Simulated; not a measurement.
# Pt(110) / 1 layer Ag(110) / Pt(110): resistance against film thickness

Wanted: interface resistance and thickness dependence for Pt(110) / 1 layer Ag(110) / Pt(110).

Method: plane-wave DFT, LDA, PAW files; ballistic transport by layer matching (Landauer), zero bias; PAW set soft_1, in the first sound run; inputs show where later runs differ.

### 1. Starting point

The cell holds 14 atoms: 13 Pt and 1 Ag. Cell: a = 2.773 Å, b = 3.922 Å, c = 19.594 Å, α = 90.0°, β = 90.0°, γ = 90.0°. It derives from Pt and Ag. Regions: lead, 13 atoms (13 Pt); films, 1 atom (1 Ag). The structure is stacked along c, and the current runs across the ab planes.

### 2. With 1 layer

The film is laid into the lead at the lead's in-plane lattice, and the cell closes on the lead's own image. The mesh across the current, 26×18, is finer than the density's, because channels open and close sharply across the zone. Energies from -1 to 1 eV in steps of 0.036 eV cover the slope of the Fermi function at 300 K, so the program can form a conductance.

The input, input.yaml:

```yaml
crystal:
  lattice:
    - [2.7731313745, 0.0, 0.0]
    - [0.0, 3.9218, 0.0]
    - [0.0, 0.0, 19.593703906]
  atoms:
    - { symbol: Pt, position: [0.0, 0.0, 0.0353829397] }
    - { symbol: Pt, position: [0.5, 0.5, 0.1061488191] }
    - { symbol: Pt, position: [0.0, 0.0, 0.1769146985] }
    - { symbol: Pt, position: [0.5, 0.5, 0.2476805778] }
    - { symbol: Pt, position: [0.0, 0.0, 0.3184464572] }
    - { symbol: Pt, position: [0.5, 0.5, 0.3892123366] }
    - { symbol: Ag, position: [0.0, 0.0, 0.4646170603] }
    - { symbol: Pt, position: [0.5, 0.5, 0.540021784] }
    - { symbol: Pt, position: [0.0, 0.0, 0.6107876634] }
    - { symbol: Pt, position: [0.5, 0.5, 0.6815535428] }
    - { symbol: Pt, position: [0.0, 0.0, 0.7523194222] }
    - { symbol: Pt, position: [0.5, 0.5, 0.8230853015] }
    - { symbol: Pt, position: [0.0, 0.0, 0.8938511809] }
    - { symbol: Pt, position: [0.5, 0.5, 0.9646170603] }
kpoints:
  mp_grid: { grid: [13, 10, 2] }
hamiltonian:
  xc: lda
  pseudopotentials: { kind: paw, paw: { folder: soft_1 }, xc_functional: pbe }
scf:
  occupations: { method: fermi_dirac, width: 0.1 }
output:
  transmission: { leads: [[0, 1]], kmesh: [26, 18], e_range: [-1.0, 1.0], de: 0.036 }
  write_potential: true
  write_density: true
  volumetric_format: npy
  elf: true
```

On the command line:

```console
> dft run input.yaml --threads 4 --pin off --max-ram 8192MiB --backend cpu --events-out ev --progress --plain --runs-dir out
```

Numbers of over 12 decimals in the logs are rounded to 6 here.

The log of the run:

```text
Engine: dft, aarch64-unknown-linux-gnu
Pseudopotentials: kind: paw
Pseudopotential: Pt, paw, valence charge 18, recommended cutoff 420 eV (normal), soft_1/Pt.paw
Pseudopotential: Ag, paw, valence charge 19, recommended cutoff 420 eV (normal), soft_1/Ag.paw
Functional definition: SPW92
  exchange = slater_x
  correlation = pw_c
Crystal: 14 atoms, lattice volume = 213.095 Å³
Basis set: ecut = 420 eV, 4145 PW (Γ)
Bands: 152, of which v1, the nominal top of the filled ones, is band 127 counted from 1 (126 counted from 0)
Symmetry: 8 space group operations
Space group: Pmmm (ITA 47), of the structure as read, at distance tolerance 6.0e-5 Å
k-points: 84 of 260
Non-local potential: Pt, projectors of the file, l = 0: 3, l = 1: 2, l = 2: 2, l = 3: 1
Non-local potential: Ag, projectors of the file, l = 0: 3, l = 1: 2, l = 2: 2, l = 3: 1
PAW form: soft (Blöchl's): semilocal exchange-correlation on the pseudo side does not see the compensation charge
PAW frozen core: Pt, regenerated for the run's functional, and the local potential with it (the file was generated under x = pbe(κ = 0.804, μ = 0.219515), c = pbe(β = 0.066725))
PAW frozen core: Ag, regenerated for the run's functional, and the local potential with it (the file was generated under x = pbe(κ = 0.804, μ = 0.219515), c = pbe(β = 0.066725))
PAW one-centre angular grid: Pt, 590 points (default); XC on 64 Gauss nodes
PAW one-centre angular grid: Ag, 590 points (default); XC on 64 Gauss nodes
Initial density: superposition of atomic densities (chi_scale 0.1, normalization cell, long waves of neutral atoms (reshape's long-wave potential 3.05 eV rms, cloud 2.81 Å wide))
Initial wavefunctions: pseudopotential atomic-orbital guess
Functional: x = slater, c = lda
SCF iter   1: F=—  HF=-166667.690497 eV  |F-HF|=—  |Δ(HF+E_count)|=         —  Δρ=1.03e-1  dr2=5.22e1  ethr=3.10e-3  ⟨swp⟩=4.9  Hψ=38196  notcnv=0  defer=387
preconditioner: auto → Kerker (q_TF=auto, 2.807 Å⁻¹)  [metal: Δε(μ)=0.000 eV  Ē_g=8.848 eV  σ=0.100 eV  W_gap=0.00  n_scr=80 (ndim 8)  ℏωp=30.2 eV  f_vac=0.000  D(μ)=19.66/eV (n_scr^D=246)]
SCF iter   2: F=—  HF=-166662.034298 eV  |F-HF|=—  |Δ(HF+E_count)|=    5.66e0  Δρ=5.28e-2  dr2=1.95e1  ethr=3.10e-3  ⟨swp⟩=2.0  Hψ=20627  notcnv=0  defer=832
SCF iter   3: F=—  HF=-166659.946302 eV  |F-HF|=—  |Δ(HF+E_count)|=    2.09e0  Δρ=7.97e-3  dr2=1.11e0  ethr=3.10e-3  ⟨swp⟩=2.1  Hψ=20712  notcnv=0  defer=880
SCF iter   4: F=—  HF=-166659.864742 eV  |F-HF|=—  |Δ(HF+E_count)|=   8.16e-2  Δρ=2.85e-3  dr2=2.74e-1  ethr=4.37e-4  ⟨swp⟩=1.5  Hψ=13680  notcnv=0  defer=881
SCF iter   5: F=—  HF=-166659.852258 eV  |F-HF|=—  |Δ(HF+E_count)|=   1.25e-2  Δρ=1.31e-3  dr2=2.20e-2  ethr=1.08e-4  ⟨swp⟩=1.0  Hψ=12523  notcnv=0  defer=881
SCF iter   6: F=—  HF=-166659.850898 eV  |F-HF|=—  |Δ(HF+E_count)|=   1.36e-3  Δρ=4.69e-4  dr2=6.14e-4  ethr=8.69e-6  ⟨swp⟩=1.7  Hψ=12930  notcnv=0  defer=881
SCF iter   7: F=—  HF=-166659.850843 eV  |F-HF|=—  |Δ(HF+E_count)|=   5.44e-5  Δρ=1.38e-4  dr2=5.39e-4  ethr=2.43e-7  ⟨swp⟩=2.0  Hψ=21244  notcnv=0  defer=881
SCF iter   8: F=—  HF=-166659.850840 eV  |F-HF|=—  |Δ(HF+E_count)|=   2.90e-6  Δρ=3.78e-5  dr2=4.54e-5  ethr=2.13e-7  ⟨swp⟩=1.0  Hψ=11862  notcnv=0  defer=881
SCF iter   9: F=—  HF=-166659.851069 eV  |F-HF|=—  |Δ(HF+E_count)|=   2.29e-4  Δρ=9.82e-6  dr2=5.49e-6  ethr=1.79e-8  ⟨swp⟩=1.0  Hψ=12080  notcnv=0  defer=881
SCF iter  10: F=—  HF=-166659.851069 eV  |F-HF|=—  |Δ(HF+E_count)|=   5.19e-8  Δρ=2.50e-6  dr2=1.08e-7  ethr=2.17e-9  ⟨swp⟩=1.0  Hψ=11862  notcnv=0  defer=881
SCF iter  11: F=-166659.851069 eV  HF=-166659.851069 eV  |F-HF|=3.40e-8  |Δ(HF+E_count)|=   1.51e-9  Δρ=8.75e-7  dr2=3.45e-8  ethr=3.95e-11  ⟨swp⟩=9.1  Hψ=32414  notcnv=0
SCF 1 converged in 11 iterations: F = -166659.851069 eV  dr2 = 3.45e-8
  greatest PAW one-centre occupation: 1.001 electrons in one spin orbital (limit 2), on the Ag atom at site 6 (counted from 0), in its partial waves of l = 0
transmission: 560 of 5600 steps passed
transmission: 1120 of 5600 steps passed
[...]
transmission: 5600 of 5600 steps passed
SCF converged after 11 iterations
Free energy (F): -166659.851069 eV
Harris-Foulkes:  -166659.851069 eV  (|F-HF|=3.40e-8)
Internal energy: -166659.133738 eV  (E = F + TS)
E sigma→0 (E₀):  -166659.492404 eV
Entropy (-TS):   -0.717331 eV (-51.238 meV/atom)
Fermi energy:    22.459072 eV
--- Per-component energies (eV) ---
  E_band       = -2011.941961
  E_kinetic    = 8230.929008
  E_local      = -20724.287124  (includes V_loc(G=0)·N_el)
  E_nonlocal   = 2781.970349
  E_hartree    = 8068.190778
  E_xc         = -3163.123592
  E_vxc        = -3727.743272  (∫ρ·V_xc dr)
  E_paw        = -123511.252646  (= ΣΔE_a)
  E_vpaw       = -4709.207924  (= ΣTr[D̂ρ^β])
  E_aug_tail   = 0.015049  (compensation charges beyond the density's cutoff)
  E_ewald      = -38348.331173
  E_core_change = 6.755613  (= ΣΔE_core)
  E_smearing   = -0.717331  (= −TS)
  E_closure    = 0.000000  (closes the sum)
  Σ components = -166659.851069   (vs F -166659.851069, Δ=0.00e0)
--- Band table (eV; the first three rows and the last of 84) ---
  k-point 0: bands = [... 123 lower, 21.8749, 22.0125, 22.1929, 22.4347, 22.5862, 22.7619, 22.8019, 22.9126, ... 21 higher]
  k-point 1: bands = [... 123 lower, 22.0058, 22.2050, 22.2342, 22.2733, 22.3430, 22.3541, 22.5259, 22.7973, ... 21 higher]
  k-point 2: bands = [... 123 lower, 21.8183, 22.0931, 22.3035, 22.4046, 22.6246, 22.6247, 22.7476, 22.7662, ... 21 higher]
  k-point 83: bands = [... 123 lower, 22.4455, 22.7798, 22.9299, 23.2498, 23.2996, 23.5385, 23.5451, 25.6739, ... 21 higher]
--- Transmission ---
  basis      : 93 plane waves across, 40 finite elements along
  points     : 140, standing for a mesh of 26 x 18
  filling    : by the input's occupations and mesh, since the crystals that have channels conduct as metals do. If one of these is a semiconductor, that mesh has misplaced its level
  energies   : 56 from -1.000000 to 0.980000 eV about the Fermi level, 0.036000 eV apart; the leads are filled to 0.000000 eV, and channels, transmission and decay are at 0.008000 eV
  crystal 0  : Pt2, at the sites [0, 1], period 2.7731 Å, over 18.03 Å; its Hamiltonian steps by up to 2.1 meV
    offset         : up to 0.0000 Å between an atom of the period and one for which it stands
    filled         : 7.0 meV over the level at which it is neutral
    channels       : 2.995726e0 a spin
    conductance    : 2.1309e15 S/m² at 300 K; may be off by some 0.0 % by where its bands' edges are placed, 4.1 % from the k-mesh, 0.9 % from the distance to neutral
    slowest decay  : 0.0262 /Å at (0.3462, 0.5000)
  junction   : crystal 0 to crystal 0, -0.00 to 16.82 Å
    transmission   : 1.428392e0 a spin
    conductance    : 1.0277e15 S/m² at 300 K (1.0464e15 on every other point, 1.0229e15 on every other energy)
    error estimate : 0.5 % from the energy spacing and 0.5 % from band edges of the leads and from resonances (wavevectors taken as independent; lower de), 4.1 % from the k-mesh, 1.4 % from the steps of its leads' Hamiltonians or their offsets (lay more layers), 0.6 % from the distance to neutral
    resistance     : 5.0415e-4 Ω µm² beyond half of each lead's own
```

Wall time 9.3 min (4 threads of Arm Neoverse V2, shared host); peak memory 2 GiB; 34 min of CPU time.

This step gave:

- free energy: -166659.8511 eV
- energy at zero smearing: -166659.4924 eV
- Fermi energy: 22.46 eV
- cell area: 10.88 Å²
- step of the lead's potential: 2.1 meV
- ballistic conductance of the lead: 2.13e15 S/m²
- estimated errors of the lead's conductance: 0, 4.1, 0.9 % (band edges, k-mesh, distance from neutral)
- lead conductance per cell: 2.991 G₀
- conductance of the junction: 1.03e15 S/m²
- junction conductance per cell: 1.443 G₀
- estimated errors of the junction's conductance: 0.5, 0.5, 4.1, 1.4, 0.6 % (energy step, band edges, k-mesh, leads' steps, distance from neutral)
- area resistance that the stack adds (contact term taken off, spin by spin): 0.5041 fΩ m²

Per spin. The transmission, zone mean by energy, zero at the Fermi level:

energy (eV), transmission, zone mean and a bar from the least value:
```
   -1.000       1.46 ######################
   -0.892       1.44 #####################
   -0.820       1.43 ####################
   -0.712       1.44 #####################
   -0.640       1.42 ####################
   -0.532       1.46 #####################
   -0.424       1.53 #########################
   -0.352       1.56 ##########################
   -0.244       1.63 #############################
   -0.208       1.65 ##############################
   -0.136       1.60 ############################
   -0.064       1.52 ########################
    0.008       1.43 ####################
    0.044       1.41 ###################
    0.116       1.25 ############
    0.224       1.13 #######
    0.332       1.09 #####
    0.404       1.06 ####
    0.512       0.98 
    0.620       1.02 ##
    0.692       1.03 ##
    0.800       1.07 ####
    0.872       1.09 #####
    0.980       1.11 ######
```

Per spin. Table of open channels, zone mean, lead by energy, zero at the Fermi level:

```
energy (eV)  open channels, zone mean, lead
     -1.000                            2.71
     -0.892                            2.76
     -0.820                            2.80
     -0.712                            2.77
     -0.640                            2.88
     -0.532                            2.92
     -0.424                            3.07
     -0.352                            3.12
     -0.244                            3.32
     -0.136                            3.32
     -0.064                            3.18
      0.008                            3.00
      0.044                            2.84
      0.116                            2.28
      0.224                            1.90
      0.332                            1.63
      0.404                            1.63
      0.512                            1.15
      0.620                            1.19
      0.692                            1.19
      0.800                            1.22
      0.872                            1.23
      0.980                            1.25
```

Transmission over k1 and k2. At 0.0080 eV from the Fermi level.

Ten even steps from '0' (0.00) to '9' (2.41):
```
53775336766788876676335773
55776554488987898844556775
35365567766687866677655635
51066778885388835888776601
54466678855758575588766644
44456789453324233549876544
44255563346436346433655524
66254444366566656634444526
96655544366567656634455566
66254444366566656634444526
44255563346436346433655524
44456789453324233549876544
54466678855758575588766644
51066778885388835888776601
35365567766687866677655635
55776554488987898844556775
53775336766788876676335773
55430877666576756667780345
```
Columns: k1 (b1) from -0.5 to 0.462; rows upwards: k2 (b2) from -0.5 to 0.444.

Open channels over k1 and k2. At 0.0080 eV from the Fermi level.

Ten even steps from '0' (0.00) to '9' (6.00):
```
95663113336666666333113665
96663333366666666633333666
99366366655366635566636639
33356666663166613666666533
33655566633656563366655563
33665566333335333336655663
33365553333335333333555633
66365555333355533335555636
96665555333356533335555666
66365555333355533335555636
33365553333335333333555633
33665566333335333336655663
33655566633656563366655563
33356666663166613666666533
99366366655366635566636639
96663333366666666633333666
95663113336666666333113665
66330333333666663333330336
```
Columns: k1 (b1) from -0.5 to 0.462; rows upwards: k2 (b2) from -0.5 to 0.444.

Electrostatic potential energy in the ca plane at fractional y = 0.000, with atoms of Pt and Ag within 0.2 Å of it. With pseudopotentials it is smooth inside the atoms' cores, unlike the true potential.

Ten even steps from '0' (-52 eV) to '9' (26 eV), each cell a mean:
```
10048983001699620037997676689951004898300159
42369996324899852358998666799974236999632479
87799998778999987789999878999998779999877899
99999999999999999999999999999999999999999999
98899999889999998899999989999999889999988999
64579997546899864579998766899986458999754689
20158984102699731148997666689962015898410269
00038972000589610027996687689840003897200158
```
Columns run along c (16.0 Å, from fractional 0.02 to 0.84 of the cell; values clipped at the 3rd and 97th percentile), rows up along a (2.8 Å). Atoms in or near the plane, at fractional coordinates: Pt at (0.04, 0.00), Pt at (0.18, 0.00), Pt at (0.32, 0.00), Ag at (0.46, 0.00), Pt at (0.61, 0.00), Pt at (0.75, 0.00).

Valence density in the ca plane at fractional y = 0.000, with atoms of Pt and Ag within 0.2 Å of it. It is the smooth field of the valence electrons, not physical close to the nuclei.

Values in units of 1e0 e/Å³, 5 rows by 16 columns, each cell a mean:
```
7.1 1.7 1.9 7.0 0.8 3.5 5.8 0.4 5.8 5.9 0.4 5.7 3.6 0.7 7.0 2.0
1.3 0.4 0.4 1.3 0.3 0.7 1.1 0.2 0.8 0.8 0.2 1.1 0.7 0.3 1.3 0.5
0.4 0.2 0.2 0.4 0.2 0.3 0.4 0.1 0.3 0.3 0.1 0.4 0.3 0.2 0.4 0.2
2.8 0.7 0.8 2.8 0.4 1.4 2.3 0.2 1.8 1.8 0.2 2.2 1.4 0.4 2.8 0.8
9.0 2.2 2.5 8.8 1.0 4.5 7.3 0.4 8.3 8.5 0.4 7.2 4.7 0.9 8.8 2.6
```
Columns run along c (16.0 Å, from fractional 0.02 to 0.84 of the cell), rows up along a (2.8 Å). Atoms in or near the plane, at fractional coordinates: Pt at (0.04, 0.00), Pt at (0.18, 0.00), Pt at (0.32, 0.00), Ag at (0.46, 0.00), Pt at (0.61, 0.00), Pt at (0.75, 0.00).

ELF in the ca plane at fractional y = 0.000, with atoms of Pt and Ag within 0.2 Å of it. It is the smooth field of the valence electrons, not physical close to the nuclei.

Ten even steps from '0' (0.12) to '9' (0.79), each cell a mean:
```
66652236666422466663103587410256665322666642
56641124665311256642101454300135664212466531
33321012332100123321000122100012332101233210
12210001221000012210000000000011221000122110
22210001222100112211000011000012221000122210
45431113554211245532001343200124543111355421
66652125666411366663102566410246665212566642
67652236676422467663103698520256766323667642
```
Columns run along c (16.0 Å, from fractional 0.02 to 0.84 of the cell), rows up along a (2.8 Å). Atoms in or near the plane, at fractional coordinates: Pt at (0.04, 0.00), Pt at (0.18, 0.00), Pt at (0.32, 0.00), Ag at (0.46, 0.00), Pt at (0.61, 0.00), Pt at (0.75, 0.00).

The lead's potential steps by 2.1 meV from period to period, small in itself. The program estimates the junction's conductance to 4.1 % from the k-mesh, 0.6 % from the leads' distance from neutral and 1.4 % from their steps.

By hand: 1/G − 1/G_lead = 1/1.028 − 1/2.131 = 0.504 fΩ m² with G in 10¹⁵ S/m².

### 3. With 3 layers, film layers 3

The stack now holds 3 film layers; the k-mesh follows the cell, and the energies span -0.27 to 0.27 eV.

System of this step: Pt(110) / 3 layers Ag(110) / Pt(110). The cell holds 16 atoms: 13 Pt and 3 Ag. Its edges and angles: a = 2.773 Å, b = 3.922 Å, c = 22.730 Å, α = 90.0°, β = 90.0°, γ = 90.0°. It derives from Pt and Ag. Regions: lead, 13 atoms (13 Pt); films, 3 atoms (3 Ag). The structure is stacked along c, and the current runs across the ab planes.

The input, input.yaml:

```yaml
crystal:
  lattice:
    - [2.7731313745, 0.0, 0.0]
    - [0.0, 3.9218, 0.0]
    - [0.0, 0.0, 22.73040385]
  atoms:
    - { symbol: Pt, position: [0.0, 0.0, 0.0305002431] }
    - { symbol: Pt, position: [0.5, 0.5, 0.0915007294] }
    - { symbol: Pt, position: [0.0, 0.0, 0.1525012156] }
    - { symbol: Pt, position: [0.5, 0.5, 0.2135017018] }
    - { symbol: Pt, position: [0.0, 0.0, 0.2745021881] }
    - { symbol: Pt, position: [0.5, 0.5, 0.3355026743] }
    - { symbol: Ag, position: [0.0, 0.0, 0.4005018639] }
    - { symbol: Ag, position: [0.5, 0.5, 0.4694997569] }
    - { symbol: Ag, position: [0.0, 0.0, 0.5384976499] }
    - { symbol: Pt, position: [0.5, 0.5, 0.6034968395] }
    - { symbol: Pt, position: [0.0, 0.0, 0.6644973257] }
    - { symbol: Pt, position: [0.5, 0.5, 0.7254978119] }
    - { symbol: Pt, position: [0.0, 0.0, 0.7864982982] }
    - { symbol: Pt, position: [0.5, 0.5, 0.8474987844] }
    - { symbol: Pt, position: [0.0, 0.0, 0.9084992706] }
    - { symbol: Pt, position: [0.5, 0.5, 0.9694997569] }
kpoints:
  mp_grid: { grid: [13, 10, 2] }
hamiltonian:
  xc: lda
  pseudopotentials: { kind: paw, paw: { folder: soft_1 }, xc_functional: pbe }
scf:
  occupations: { method: fermi_dirac, width: 0.1 }
output:
  transmission:
    leads: [[0, 1]]
    kmesh: [26, 18]
    e_range: [-0.27, 0.27]
    de: 0.036
  write_potential: true
  write_density: true
  volumetric_format: npy
```

The log of the run:

```text
[...]
Crystal: 16 atoms, lattice volume = 247.208 Å³
Basis set: ecut = 420 eV, 4843 PW (Γ)
Bands: 175, of which v1, the nominal top of the filled ones, is band 146 counted from 1 (145 counted from 0)
Symmetry: 8 space group operations
[...]
k-points: 84 of 260
[...]
--- Transmission ---
  basis      : 93 plane waves across, 42 finite elements along
  points     : 140, standing for a mesh of 26 x 18
[...]
filled         : 8.2 meV over the level at which it is neutral
    channels       : 2.918803e0 a spin
[...]
slowest decay  : 0.0262 /Å at (0.3462, 0.5000)
  junction   : crystal 0 to crystal 0, 0.00 to 19.96 Å
    transmission   : 8.084675e-1 a spin
[...]
resistance     : 1.2707e-3 Ω µm² beyond half of each lead's own
[key lines of the parts left out:]
SCF converged after 11 iterations
Free energy (F): -181576.236545 eV
Fermi energy:    21.651105 eV
```

It took 6.2 min on 4 threads; peak memory 2.6 GiB.

Numbers from this step:

```
free energy                                                                : -181576.2365 eV
energy at zero smearing                                                    : -181575.8775 eV
Fermi energy                                                               : 21.65 eV
step of the lead's potential                                               : 5.8 meV
estimated errors of the lead's conductance                                 : 0, 4.1, 1 % (band edges, k-mesh, distance from neutral)
lead conductance per cell                                                  : 2.987 G₀
conductance of the junction                                                : 5.75e14 S/m²
junction conductance per cell                                              : 0.8065 G₀
estimated errors of the junction's conductance                             : 0.2, 0.5, 4.1, 8.2, 0.2 % (energy step, band edges, k-mesh, leads' steps, distance from neutral)
area resistance that the stack adds (contact term taken off, spin by spin) : 1.271 fΩ m²
```

Per spin. Table of transmission, zone mean by energy, zero at the Fermi level:

```
energy (eV)  transmission, zone mean
     -0.270                    0.790
     -0.234                    0.800
     -0.198                    0.804
     -0.162                    0.812
     -0.126                    0.811
     -0.090                    0.794
     -0.054                    0.792
     -0.018                    0.799
      0.018                    0.808
      0.054                    0.825
      0.090                    0.811
      0.126                    0.810
      0.162                    0.839
      0.198                    0.838
      0.234                    0.837
      0.270                    0.859
```

The conductance of the junction is 5.7e14 S/m², 44 % under the 1.0e15 S/m² of the last finished run.

[end of part 1 of 3]

[Logs are printed without paths, hosts, clocks, repeated set-up lines and the standing remarks that a program may print on its own settings, such as how far it seeks lower states.]

[Hosts, paths, dates, database ids (printed as entryN), source tags and the programs' standing remarks are cut or masked in the printed files.]
